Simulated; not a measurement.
The calculation used an electronic-structure code, DFT PBE, scalar-relativistic, plane waves, PAW. All cells share a 420 eV cutoff and Γ-centred k meshes spaced about 0.3 Å⁻¹ or finer (0.25 for metals, 2π included). No spin polarisation in the final relaxations.

These are static total energies at zero pressure. All come from trial cells, and lower structures may exist.

**Question.** These unrelaxed guesses for Zn2CdSeS2 are each relaxed within their symmetry. Order them by the energy at which they end, lowest first.
A.

```xyz
6
Lattice="3.8640 0.0000 0.0000 -1.9320 3.3463 0.0000 0.0000 0.0000 9.4660" Properties=species:S:1:pos:R:3 pbc="T T T"
Zn    0.0000    2.2309    3.1550
Zn    1.9320    1.1154    6.3110
Cd    0.0000    0.0000    0.0000
Se    1.9320    1.1154    8.6775
S     0.0000    0.0000    2.3665
S     0.0000    2.2309    5.5215
```

B.

```xyz
6
Lattice="-1.9320 5.7950 2.7325 1.9320 -5.7950 2.7325 1.9320 5.7950 -2.7325" Properties=species:S:1:pos:R:3 pbc="T T T"
Zn    0.0000    7.7271    0.0000
Zn    0.0000    3.8629    0.0000
Cd    0.0000    0.0000    0.0000
Se    1.9320    0.0000    1.3662
S     1.9320    3.8629    1.3662
S     0.0000    1.9321    4.0987
```

C.

```xyz
12
Lattice="5.7950 -3.3450 0.0000 5.7950 3.3450 0.0000 0.0000 0.0000 6.3100" Properties=species:S:1:pos:R:3 pbc="T T T"
Zn    3.8629    1.1152    0.0000
Zn    7.7271    1.1152    0.0000
Zn    7.7271   -1.1152    3.1550
Zn    3.8629   -1.1152    3.1550
Cd    5.7950   -2.2298    0.0000
Cd    5.7950    2.2298    3.1550
Se    5.7950    2.2298    5.5212
Se    5.7950   -2.2298    2.3662
S     7.7271   -1.1152    5.5212
S     3.8629   -1.1152    5.5212
S     3.8629    1.1152    2.3662
S     7.7271    1.1152    2.3662
```

**Answer.** C (ends in Cmc2_1, 0 meV/atom), B (ends in Imm2, 10 meV/atom), A (ends in P3m1, 42 meV/atom).

With atoms moved at random, Cmc2_1 came back. Without a clear test, and held by symmetry: Imm2 and P3m1.

Some structure types and database cells were kept out of the candidates from the start, so a known form may be missing.

Cost: 6 of the runs behind this (PBE cell relaxation; inputs of 6 to 12 atoms) took 49 s to 9.8 min of wall time each (median 2.9 min), on one thread of Intel Xeon at 2.5 GHz (Skylake/Cascade Lake). Launch command: `dft run input.yaml --threads 1 --pin off --max-ram 2560MiB --backend cpu --events-out ev --progress --plain --runs-dir out`. The hosts were shared with other jobs. The program was a development build.
